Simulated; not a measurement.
Computed with DFT PBE, scalar-relativistic, plane waves, PAW. Settings: cutoff 420 eV, Γ-centred meshes spaced at most about 0.3 Å⁻¹, and about 0.25 Å⁻¹ or finer for metals (2π included), Gaussian smearing. No spin polarisation.

Each guess is relaxed in cell and atoms at zero pressure, on a coarse mesh first where it starts far from rest and then on a converged one. The steps can't lower the symmetry of the start, but it can rise. Energies are static (0 K, no zero-point motion).

Two unrelaxed guesses for Ti2SnTe3:

A.

```xyz
6
Lattice="4.1545 0.0000 0.0000 0.0000 4.1545 0.0000 0.0000 0.0000 9.1653" Properties=species:S:1:pos:R:3 pbc="T T T"
Ti    2.0773    0.0000    6.7749
Ti    0.0000    2.0773    2.3904
Sn    2.0773    2.0773    0.0000
Te    2.0773    0.0000    3.5174
Te    0.0000    2.0773    5.6479
Te    0.0000    0.0000    0.0000
```

B.

```xyz
6
Lattice="4.6047 0.0000 0.0000 -2.3023 3.9877 0.0000 0.0000 0.0000 9.1478" Properties=species:S:1:pos:R:3 pbc="T T T"
Ti    0.0000    0.0000    2.2419
Ti    0.0000    0.0000    6.9060
Sn    0.0000    2.6585    0.0000
Te    0.0000    2.6585    4.5739
Te    2.3023    1.3292    0.0000
Te    2.3023    1.3292    4.5739
```

Question: Do they relax into the same structure? If not, which is lower?

Answer: No. A ends lower, by 0.64 eV/atom. A: P-4m2 at 26.4 Å³/atom → P-4m2 at 23.8 Å³/atom; B: P-6m2 at 28.0 Å³/atom → P-6m2 at 25.2 Å³/atom. Counting Te atoms around Sn and Ti (those within 1.25 times the shortest such distance or 1.15 times the sum of covalent radii, 1.27 where that leaves under three; a plus sign parts nearer from farther groups), the end of A has Ti 7, Sn 4+4 and the end of B has Ti 9, Sn 5. End of A. Conventional cell: a = 4.190 Å, c = 8.121 Å. Ti has 7 Te at 2.94–3.10 Å and 2 Sn at 2.98 Å; Sn has 4 Te at 2.96 Å, 4 Ti at 2.98 Å and 4 Te at 3.70 Å; around Te on a site of symmetry 2mm lie 5 Ti at 2.94–3.10 Å; 1 more site not described. End of B. Conventional cell: a = 5.334 Å, c = 6.130 Å. Around Ti lie 1 Ti at 2.61 Å, 3 Sn at 3.34 Å, 3 Te at 3.34 Å, 1 Ti at 3.52 Å and 6 Te at 3.55 Å; around Sn lie 5 Te at 3.06–3.08 Å and 6 Ti at 3.34 Å; Te on its first site is surrounded by 2 Sn at 3.06 Å, 3 Te at 3.08 Å and 6 Ti at 3.55 Å; 2 more sites not described.

Ends held by symmetry can be saddle points. Neither end is the lowest form computed: that has space group I4/mmm (No. 139) and lies 7 meV/atom below the better end. Spin–orbit coupling, which can matter for Te, is left out. Some types were kept out of the candidates beforehand, so the set may lack a known form.
